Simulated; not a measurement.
The calculation used DFT PBE, scalar-relativistic, plane waves, PAW. All cells share a 420 eV cutoff and Γ-centred k meshes spaced at most about 0.3 Å⁻¹ (about 0.25 or finer for metals, 2π included). No spin polarisation in the final relaxations.

All energies are static (0 K, no zero-point motion).

Two relaxed structures of La₂F₃:

1.

Space group Pm-3m (No. 221). a = 4.854 Å, b = 4.854 Å, c = 4.854 Å, α = 90.00°, β = 90.00°, γ = 90.00°
```csv
atom,site,symmetry,x,y,z
La,1b,m-3m,0.5000,0.5000,0.5000
La,1a,m-3m,0.0000,0.0000,0.0000
F,3d,4/mm.m,0.5000,0.0000,0.0000
```

2.

Space group I4/mmm (No. 139). a = 3.401 Å, b = 3.401 Å, c = 14.479 Å, α = 90.00°, β = 90.00°, γ = 90.00°
```csv
atom,site,symmetry,x,y,z
La,4e,4mm,0.5000,0.5000,0.3823
F,2b,4/mmm,0.5000,0.5000,0.0000
F,4e,4mm,0.0000,0.0000,0.3072
```

Question: Which is lower in energy, and by how much?

Answer: Cell 2 is lower, by 201 meV/atom. Cell 1 has space group Pm-3m (No. 221), 22.9 Å³/atom and no gap on its mesh; cell 2 has space group I4/mmm (No. 139), 16.7 Å³/atom and no gap. Counting F atoms around La (those within 1.25 times the shortest such distance or 1.15 times the sum of covalent radii, 1.27 where that leaves under three; the shortest distance is added where it exceeds 1.18 times the sum of covalent radii; a slash parts the counts of unlike sites), cell 1 has La 6/12 from 3.4 Å and cell 2 has La 9. The denser one is the lower, and pressure would at first widen the difference. Both come from invented guesses. A third cell relaxed alike, in P-3m1, lies 234 meV/atom below the lower of the two.

In Pm-3m, I4/mmm an odd number of electrons in the primitive cell allows no gap without spin; a larger cell or a magnetic state could open one. A magnetic state wasn't ruled out in cells without spin, among them Pm-3m, I4/mmm. Cells relaxed within their symmetry can be saddle points.

Cost: 3 of the runs behind this (PBE cell relaxation; inputs of 5 atoms) took 83 s to 11 min of wall time each, on one thread of Intel Xeon at 2.5 GHz (Skylake/Cascade Lake). Launch command: `dft run input.yaml --threads 1 --pin off --max-ram 2560MiB --backend cpu --events-out ev --progress --plain --runs-dir out`. The hosts were shared with other jobs. The program was a development build.
